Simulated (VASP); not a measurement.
Runs of VASP 6.6.1 on PtS. The structure is cubic, space group F-43m (No. 216). Conventional cell: a = 5.791 Å, b = 5.791 Å, c = 5.791 Å, α = 90.00°, β = 90.00°, γ = 90.00°. Pt (site symmetry -43m) is surrounded by 4 S at 2.51 Å. S (site symmetry -43m) has 4 Pt at 2.51 Å as nearest neighbours. The cell comes from a database or a generator and needn't be the stable form of this composition.

```csv
level,potentials or basis,spin,U,gap on the mesh (eV),pressure (GPa),moment (μB)
LDA,"VASP PAW LDA potentials, release 64 (Pt, S)","collinear, random start",-,none,-19.4,0.00
r2SCAN+U,"VASP PAW PBE potentials, release 64 (Pt, S)","collinear, ferromagnetic start",Pt d U = 8 eV,none,-18.8,(a)
r2SCAN+U,"VASP PAW PBE potentials, release 64 (Pt, S)","collinear, zero start",Pt d U = 8 eV,none,-19.1,0.00
r2SCAN+U,"VASP PAW PBE potentials, release 64 (Pt, S)","collinear, random start",Pt d U = 8 eV,none,-19.1,0.00
r2SCAN,"VASP PAW PBE potentials, release 64 (Pt, S)","collinear, random start",-,none,(b),0.00
LDA+U,"VASP PAW LDA potentials, release 64 (Pt, S)","collinear, ferromagnetic start",Pt d U = 8 eV,none,-22.5,0.00
```

Alike in all rows: task single point; cell as given; k mesh 6 × 6 × 6; cutoff (eV) 520; smearing gaussian 0.05 eV.

Task: Fill in the values left out.

Result: (a) 0.38; (b) -16.3.

Caveats: the PAW data sets were made with another functional, which shifts forces and pressure a little (some runs); so large a pressure means that the cell lies far from this level's equilibrium, or that cutoff or potentials fall short (some runs); the potentials were made for another functional, which shifts forces and pressure (some runs).

A k mesh can miss the band edges, and the runs leave out spin-orbit coupling on Pt.

A gap of «none» marks a metal or a gap under the smearing width.

Not every run made on this cell is shown here.

Wall time of the runs with 2 atoms in the input: LDA single point, 10 s; LDA+U single point, 18 s; r2SCAN single point, 45 s; r2SCAN+U single point (3 runs), 61 to 75 s each. They ran on one MPI rank of AMD EPYC 9R45 (Zen 5) or Intel Xeon Platinum 8559C (Emerald Rapids). Launch command: `mpirun -np 1 vasp_std > vasp.out`. The times give a sense of scale, and aren't a controlled comparison. The hosts were shared with other jobs, which can slow a run.
